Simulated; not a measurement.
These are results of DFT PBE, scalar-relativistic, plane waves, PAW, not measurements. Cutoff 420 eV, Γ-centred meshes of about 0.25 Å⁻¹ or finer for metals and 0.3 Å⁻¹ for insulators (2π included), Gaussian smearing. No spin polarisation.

All energies are static (0 K, no zero-point motion).

Two forms of Si2Sb5Se were relaxed alike.

A.

Space group I4/mmm (No. 139). a = 8.345 Å, b = 8.345 Å, c = 5.962 Å, α = 90.00°, β = 90.00°, γ = 90.00°
```
atom  site  symmetry       x       y       z
  Si    4c      mmm. 0.0000  0.5000  0.0000
  Sb    8h      m.2m  0.7485  0.7485  0.0000
  Sb    2a     4/mmm  0.0000  0.0000  0.0000
  Se    2b     4/mmm  0.0000  0.0000  0.5000
```

B.

Space group I4/mmm (No. 139). a = 5.963 Å, b = 5.963 Å, c = 11.789 Å, α = 90.00°, β = 90.00°, γ = 90.00°
```tsv
atom	site	symmetry	x	y	z
Si	4c	mmm.	0.0000	0.5000	0.0000
Sb	4d	-4m2	0.0000	0.5000	0.2500
Sb	4e	4mm	0.5000	0.5000	0.2461
Sb	2a	4/mmm	0.0000	0.0000	0.0000
Se	2b	4/mmm	0.5000	0.5000	0.0000
```

Task: Which arrangement of the elements on these sites is preferred, and by what margin?

Result: B is lower, by 19 meV/atom. The two share one framework of sites and differ in which element sits where. A has space group I4/mmm (No. 139), 25.9 Å³/atom and no gap on its mesh; B has space group I4/mmm (No. 139), 26.2 Å³/atom and no gap. Counting Sb or Si atoms around Se (for each partner element, those within 1.25 times its shortest distance or 1.15 times the sum of covalent radii, where it is the nearest in units of that sum or under 1.3; a plus sign parts groups by distance over the sum of covalent radii), A has Se 6 and B has Se 2+4. A and B both hold Sb–Sb bonds in all directions. Even the lower one lies +0.23 eV/atom against the reference forms of the elements (uncorrected), so neither is stable at this level. Both come from trial cells of a structure search, whose lowest cell (Cm, 28.4 Å³/atom) lies 67 meV/atom below the lower of the two.

For metals, differences of a few meV/atom aren't resolved. Spin–orbit coupling, which can matter for Sb, is left out. Cells relaxed within their symmetry can be saddle points.

Time and hardware: 3 of the runs behind this (PBE cell relaxation; inputs of 8 atoms) needed 2 to 2.9 min of wall time each, on 1 to 4 threads of Intel Xeon Platinum 8175M (Skylake/Cascade Lake). Launch command of the longest: `dft run input.yaml --threads 1 --pin off --max-ram 2560MiB --backend cpu --events-out ev --progress --plain --runs-dir out`. The hosts were shared, so the times are rough. The program was a development build.
